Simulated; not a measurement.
input.yaml

```yaml
crystal:
  lattice:
    - [5.0621221508, -2.5719987812, 0.0]
    - [5.0621221508, 2.5719987812, 0.0]
    - [0.0, 0.0, 9.5213356542]
  atoms:
    - { symbol: Br, position: [0.883490009, 0.116509991, 0.1114093721] }
    - { symbol: Br, position: [0.616509991, 0.383490009, 0.6114093721] }
    - { symbol: Br, position: [0.116509991, 0.883490009, 0.8885906279] }
    - { symbol: Br, position: [0.383490009, 0.616509991, 0.3885906279] }
hamiltonian:
  xc: rpbe
  pseudopotentials:
    kind: paw
    paw:
      Br: "pseudopotentials/Br.paw"
basis:
  ecutwfc: 420
  fft_grid_basis: typed
kpoints:
  mp_grid: { grid: [7, 7, 4], shift: [0, 0, 0] }
magnetization:
  spin_polarized: false
scf:
  occupations: { method: fermi_dirac, width: 0.05 }
output:
  stress: true
```

and its output:

```
Engine: dft, x86_64-unknown-linux-gnu
Pseudopotentials: kind: paw
Pseudopotential: Br, paw, valence charge 7, recommended cutoff 420 eV (normal) 
Functional definition: RPBE
  parameter kappa = 0.804
  parameter beta = 0.06672455060314922
  exchange = rpbe_x(kappa = kappa, mu = beta*pi^2/3)
  correlation = pbe_c(beta = beta)
Crystal: 4 atoms, lattice volume = 247.931 Å³
Basis set: ecut = 420 eV, 4859 PW (Γ)
Bands: 18, of which v1, the nominal top of the filled ones, is band 14 counted from 1 (13 counted from 0)
Symmetry: 8 space group operations
Space group: Cmce (ITA 64), of the structure as read, at distance tolerance 6.3e-5 Å
k-points: 48 of 196
Non-local potential: Br, projectors of the file, l = 0: 2, l = 1: 2, l = 2: 2
PAW form: soft (Blöchl's): semilocal exchange-correlation on the pseudo side does not see the compensation charge
PAW frozen core: Br, regenerated for the run's functional, and the local potential with it (the file was generated under x = pbe(κ = 0.804, μ = 0.2195149727645171), c = pbe(β = 0.06672455060314922))
PAW one-centre angular grid: Br, 110 points (default); XC on 64 Gauss nodes
Initial density: superposition of atomic densities (neutral atoms: chi_scale 0, normalization atom), corrected by the library's trained network
Initial wavefunctions: pseudopotential atomic-orbital guess
Functional: x = rpbe, c = pbe(β = 0.06672455060314922)
SCF iter   1: F=—  HF=-11157.965777 eV  |F-HF|=—  |Δ(HF+E_count)|=         —  Δρ=1.42e-3  dr2=3.19e-3  ethr=1.77e-3  ⟨swp⟩=6.7  Hψ=5106  notcnv=0
SCF iter   2: F=—  HF=-11157.967539 eV  |F-HF|=—  |Δ(HF+E_count)|=   1.76e-3  Δρ=7.61e-4  dr2=9.45e-4  ethr=1.14e-5  ⟨swp⟩=2.5  Hψ=2197  notcnv=0
SCF iter   3: F=—  HF=-11157.967942 eV  |F-HF|=—  |Δ(HF+E_count)|=   4.03e-4  Δρ=1.10e-4  dr2=3.34e-5  ethr=3.38e-6  ⟨swp⟩=2.0  Hψ=1544  notcnv=0
SCF iter   4: F=—  HF=-11157.968031 eV  |F-HF|=—  |Δ(HF+E_count)|=   8.88e-5  Δρ=2.93e-5  dr2=2.37e-6  ethr=1.19e-7  ⟨swp⟩=2.8  Hψ=1712  notcnv=0
SCF iter   5: F=—  HF=-11157.968030 eV  |F-HF|=—  |Δ(HF+E_count)|=   7.52e-7  Δρ=9.65e-6  dr2=2.57e-7  ethr=8.48e-9  ⟨swp⟩=2.0  Hψ=1360  notcnv=0
SCF iter   6: F=-11157.968030 eV  HF=-11157.968030 eV  |F-HF|=1.94e-9  |Δ(HF+E_count)|=   1.39e-7  Δρ=1.52e-6  dr2=1.14e-8  ethr=3.57e-10  ⟨swp⟩=5.0  Hψ=3742  notcnv=0
SCF 1 converged in 6 iterations: F = -11157.968030 eV  dr2 = 1.14e-8
SCF converged after 6 iterations
Free energy (F): -11157.968030 eV
Harris-Foulkes:  -11157.968030 eV  (|F-HF|=1.94e-9)
Internal energy: -11157.968029 eV  (E = F + TS)
E sigma→0 (E₀):  -11157.968029 eV
Entropy (-TS):   -0.000000 eV (-0.000 meV/atom)
Fermi energy:    -1.712216 eV
--- Per-component energies (eV) ---
  E_band       = -209.153590
  E_kinetic    = 522.029626
  E_local      = -1424.016901  (includes V_loc(G=0)·N_el)
  E_nonlocal   = 277.399742
  E_hartree    = 432.065202
  E_xc         = -1052.124770
  E_vxc        = -402.195738  (∫ρ·V_xc dr)
  E_paw        = -9010.150445  (= ΣΔE_a)
  E_vpaw       = -46.500535  (= ΣTr[D̂ρ^β])
  E_aug_tail   = -0.000000  (compensation charges beyond the density's cutoff)
  E_ewald      = -902.932511
  E_core_change = -0.237973  (= ΣΔE_core)
  E_smearing   = -0.000000  (= −TS)
  E_closure    = -0.000000  (closes the sum)
  Σ components = -11157.968030   (vs F -11157.968030, Δ=0.00e0)
--- Stress (GPa, compression-positive) ---
       -0.041407       0.000000       0.000000
        0.000000      -0.946750       0.000000
        0.000000       0.000000      -2.542809
  P = ⅓ Tr σ = -1.1770 GPa (-11.770 kbar)
```

Timing: a run of the RPBE equation of state behind this (4 atoms in its input) took 2.6 s on 4 threads (processor not recorded). The program was a development build.
